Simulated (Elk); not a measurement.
## Ir (bcc type) with the speed of light scaled

```xyz
1
Lattice="-1.5365 1.5365 1.5365 1.5365 -1.5365 1.5365 1.5365 1.5365 -1.5365" Properties=species:S:1:pos:R:3 pbc="T T T"
Ir    0.0000    0.0000    0.0000
```

This is a prototype cell at a chosen volume, and whether it is the ground state is a separate question.

All numbers are PBE results (with spin–orbit coupling) from Elk 11.2.3 (with local patches), with a Γ-centred 18×18×18 k mesh, Fermi–Dirac smearing of 0.082 eV, R·Kmax = 7.5, lmax = 8, sphere radii Ir 2.39 bohr, no spin polarisation. Methods: all-electron APW+lo with Dirac cores.

Elk adds spin–orbit coupling in a second variation, which leaves splittings of heavy p states low (gaps of thallium halides came out 0.2 eV above those of Dirac's equation). Elk's basis wasn't converged run by run.

The speed of light is multiplied by the factor in the first column at a fixed cell: 100 is the non-relativistic limit, and factors under 1 make relativity stronger than in nature. Core levels are depths below the Fermi level (valence top where gapped); d and s states are counted within 12 eV under the Fermi level.

```
c/c0  N(EF), interpolated DOS (states/eV/atom)  Ir 5s (eV)  Ir 4p splitting (eV)  centre of filled d (eV)  filled s in the sphere (e)  sphere electrons − Z, Ir
 0.8                                      2.24       110.1                156.42                    -3.41                        0.56                    -1.965
   1                                      2.11        92.5                 84.31                    -3.24                           ?                    -1.930
   3                                      1.85        73.3                  7.48                    -2.99                        0.30                    -1.826
 100                                      1.79        71.4                  0.01                    -2.97                           ?                    -1.810
```

Task: Give the missing entry: row "1", column "filled s in the sphere (e)".

Result: 0.43.

Task: Give the missing entry: row "100", column "filled s in the sphere (e)".

Result: 0.28.

Run times: 4 timed runs behind this took 2.4 to 2.8 min of wall time each, on one thread of Arm Neoverse V1. Launch command: `OMP_NUM_THREADS=1 elk`. The hosts were shared, so the times are rough.
